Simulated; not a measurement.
Method: DFT PBE, scalar-relativistic, plane waves, PAW. All cells share a 420 eV cutoff and Γ-centred k meshes spaced at most about 0.3 Å⁻¹ (about 0.25 or finer for metals, 2π included). No spin polarisation.

Temperature and zero-point effects are left out.

Compare these two cells of Si5O, each relaxed at this level.

A.

```xyz
6
Lattice="6.6253 0.0000 0.0000 -3.3126 5.7377 0.0000 0.0000 0.0000 2.6073" Properties=species:S:1:pos:R:3 pbc="T T T"
Si    4.7785    0.0000    0.0000
Si   -2.3893    4.1383    0.0000
Si    0.9234    1.5994    0.0000
Si    0.0000    3.8251    0.0000
Si    3.3126    1.9126    0.0000
O     0.0000    0.0000    0.0000
```

B.

```xyz
6
Lattice="4.8753 0.0000 0.0000 -2.4377 4.2222 0.0000 0.0000 0.0000 5.8243" Properties=species:S:1:pos:R:3 pbc="T T T"
Si    0.0000    0.0000    4.5616
Si    0.0000    0.0000    1.2627
Si    2.4377    0.0000    0.0000
Si   -1.2188    2.1111    0.0000
Si    1.2188    2.1111    0.0000
O     0.0000    0.0000    2.9121
```

Problem. Which would you expect to be lower, and how large is the difference?

Solution. A is lower, by 56 meV/atom. A has space group P-62m (No. 189), 16.5 Å³/atom and no gap on its mesh; B has space group P6/mmm (No. 191), 20.0 Å³/atom and no gap. Counting Si atoms around O (those within 1.25 times the shortest such distance or 1.15 times the sum of covalent radii, 1.27 where that leaves under three), A has O 3 and B has O 2. A and B both hold Si–Si nets. The denser one is the lower, and pressure would at first widen the difference. In A, around Si on a site of symmetry m2m lie 1 O at 1.85 Å and 2 Si at 2.41 Å; Si on a site of symmetry -6 is surrounded by 3 Si at 2.41 Å and 2 Si at 2.61 Å; O has 3 Si at 1.85 Å. In B, Si on a site of symmetry 6mm has 1 O at 1.65 Å, 1 Si at 2.53 Å and 6 Si at 2.75 Å; Si on a site of symmetry mmm has 4 Si at 2.44 Å and 4 Si at 2.75 Å; around O lie 2 Si at 1.65 Å. Both come from invented guesses.

Cells relaxed within their symmetry can be saddle points.
